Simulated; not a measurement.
Kick test of a cell of MgZn3Te4

The cell was found from a structure generator's guess, not taken from experiment.

Level of theory: DFT PBE, scalar-relativistic, plane waves, PAW. Plane waves to 420 eV, a k mesh through Γ of 6×6×6 on the computed 8-atom cell and Gaussian smearing (0.02 eV); no spin polarisation.

The cell below (8 atoms, space group P-43m (No. 215)) is relaxed within its symmetry.

```
Mg Zn Te
1.0
     6.26457    0.00000    0.00000
     0.00000    6.26457    0.00000
     0.00000    0.00000    6.26457
Mg Zn Te
1 3 4
Direct
  0.00000 0.00000 0.00000
  0.00000 0.50000 0.50000
  0.50000 0.00000 0.50000
  0.50000 0.50000 0.00000
  0.25674 0.25674 0.74326
  0.25674 0.74326 0.25674
  0.74326 0.25674 0.25674
  0.74326 0.74326 0.74326
```

For the test it was strained at random (σ = 1.5 % a component), the atoms were moved at random (σ = 0.15 Å), and all was relaxed again on a coarse 2×2×2 mesh (in the run’s order of axes) with 0.10 eV smearing, with no symmetry imposed.

These runs have no spin–orbit coupling, which can matter for Te.

Q: What happens?

A: It returns, within 1 meV/atom of the unmoved cell on that mesh and with the same symmetry when read at 0.1 Å (P1 at 0.01 Å, so small strains and shifts remain). No instability shows in this cell; modes of other wave vectors, which need another repeat, aren't tested.

Wall-clock times with 8 atoms in the input, where recorded: PBE single point, 2.3 s; PBE cell relaxation (2 runs), 26 to 56 s each. They ran on one thread of Intel Xeon 6975P-C (Granite Rapids). The times give a sense of scale, and aren't a controlled comparison. The hosts were shared with other jobs. The program was a development build.
